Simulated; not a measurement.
**ZrGeF6 single point**

input.yaml

```yaml
crystal:
  lattice:
    - [6.481742, 0.0, 0.0]
    - [0.0, 5.146945, 0.0]
    - [-2.814375, 0.0, 6.250887]
  atoms:
    - { symbol: Ge, position: [0.75, 0.031, 0.25] }
    - { symbol: Ge, position: [0.25, 0.969, 0.75] }
    - { symbol: Zr, position: [0.75, 0.48265, 0.75] }
    - { symbol: Zr, position: [0.25, 0.51735, 0.25] }
    - { symbol: F, position: [0.6795, 0.205, 0.9173] }
    - { symbol: F, position: [0.8205, 0.205, 0.5827] }
    - { symbol: F, position: [0.3205, 0.795, 0.0827] }
    - { symbol: F, position: [0.1795, 0.795, 0.4173] }
    - { symbol: F, position: [0.9184, 0.6849, 0.0332] }
    - { symbol: F, position: [0.5816, 0.6849, 0.4668] }
    - { symbol: F, position: [0.0816, 0.3151, 0.9668] }
    - { symbol: F, position: [0.4184, 0.3151, 0.5332] }
    - { symbol: F, position: [0.5101, 0.6842, 0.8082] }
    - { symbol: F, position: [0.9899, 0.6842, 0.6918] }
    - { symbol: F, position: [0.4899, 0.3158, 0.1918] }
    - { symbol: F, position: [0.0101, 0.3158, 0.3082] }
  symmetry: { tolerance: 0.0003 }
kpoints:
  mp_grid: { grid: [5, 5, 4], shift: [0, 0, 0] }
magnetization:
  spin_polarized: false
scf:
  occupations: { method: fermi_dirac }
  lower_state_search: "off"
  max_iter: 200
hamiltonian:
  pseudopotentials: { kind: paw }
  xc: pbe
basis:
  ecutwfc: 420
  fft_grid_basis: typed
output:
  forces: true
  stress: true
  eigenvalues: true
  populations: true
  elf: true
  write_potential: true
  volumetric_format: npy
  dos:
    e_range: [-12, 8]
    de: 0.05
    projected: { site_lists: { F: [F], Ge: [Ge], Zr: [Zr] } }
checkpoint:
  read: saved_state
```

Run as

```sh
dft run input.yaml --threads 1 --pin off --max-ram 2560MiB --backend cpu --events-out ev --progress --plain --runs-dir out
```

The run starts from an earlier solution of this cell. 

Excerpt of what it printed:

```
SCF iter   1: F=—  Δρ=7.97e-4  dr2=3.74e-4
SCF iter   2: F=—  Δρ=4.07e-4  dr2=1.01e-4
SCF iter   3: F=—  Δρ=1.49e-4  dr2=2.82e-5
SCF iter   4: F=—  Δρ=3.52e-5  dr2=1.22e-6
SCF iter   5: F=—  Δρ=1.68e-5  dr2=3.57e-7
SCF iter   6: F=-26673.2861 eV  Δρ=3.21e-6  dr2=1.61e-8
Free energy (F): -26673.2861 eV
Harris-Foulkes:  -26673.2861 eV  (|F-HF|=2.24e-8)
Internal energy: -26673.2861 eV  (E = F + TS)
E sigma→0 (E₀):  -26673.2861 eV
Fermi energy:    6.3339 eV
--- Per-component energies (eV) ---
  E_band       = -1100.7064
  E_kinetic    = 3366.6775
  E_local      = -13559.9230  (includes V_loc(G=0)·N_el)
  E_nonlocal   = 1852.6779
  E_hartree    = 5261.7562
  E_xc         = -1433.2265
  E_vxc        = -1738.8741  (∫ρ·V_xc dr)
  E_paw        = -12334.9771  (= ΣΔE_a)
  E_vpaw       = -1544.8029  (= ΣTr[D̂ρ^β])
  E_aug_tail   = 0.0258  (compensation charges beyond the density's cutoff)
  E_ewald      = -9826.2968
  E_smearing   =  0.0000  (= −TS)
--- Forces (eV/Å), atoms counted from 1 ---
  atom   1  Ge     0.0000     1.2638     0.0000
  atom   2  Ge     0.0000    -1.2638     0.0000
  atom   3  Zr     0.0000     0.1734     0.0000
  atom   4  Zr     0.0000    -0.1734     0.0000
  atom   5  F     -0.7222    -1.0216     0.7909
  atom   6  F      0.7222    -1.0216    -0.7909
  atom   7  F      0.7222     1.0216    -0.7909
  atom   8  F     -0.7222     1.0216     0.7909
  atom   9  F     -0.4172     0.7209     0.4838
  atom  10  F      0.4172     0.7209    -0.4838
  atom  11  F      0.4172    -0.7209    -0.4838
  atom  12  F     -0.4172    -0.7209     0.4838
  atom  13  F     -1.2969     0.9882     0.1334
  atom  14  F      1.2969     0.9882    -0.1334
  atom  15  F      1.2969    -0.9882    -0.1334
  atom  16  F     -1.2969    -0.9882     0.1334
--- Stress (GPa, compression-positive) ---
        5.8954       0.0000      -0.4349
        0.0000       5.2361       0.0000
       -0.4349       0.0000       6.2795
  P = ⅓ Tr σ = 5.8037 GPa (58.037 kbar)
```

Origin: a known structure type with other elements, at an estimated volume, so it need not be a known compound. Caveats: atoms or cell far from equilibrium.

Task: How long did it run, and on what?

Result: Run time, from a saved density: 40 s on 1 thread of Arm Neoverse V2 (shared host), peak memory 0.71 GiB.
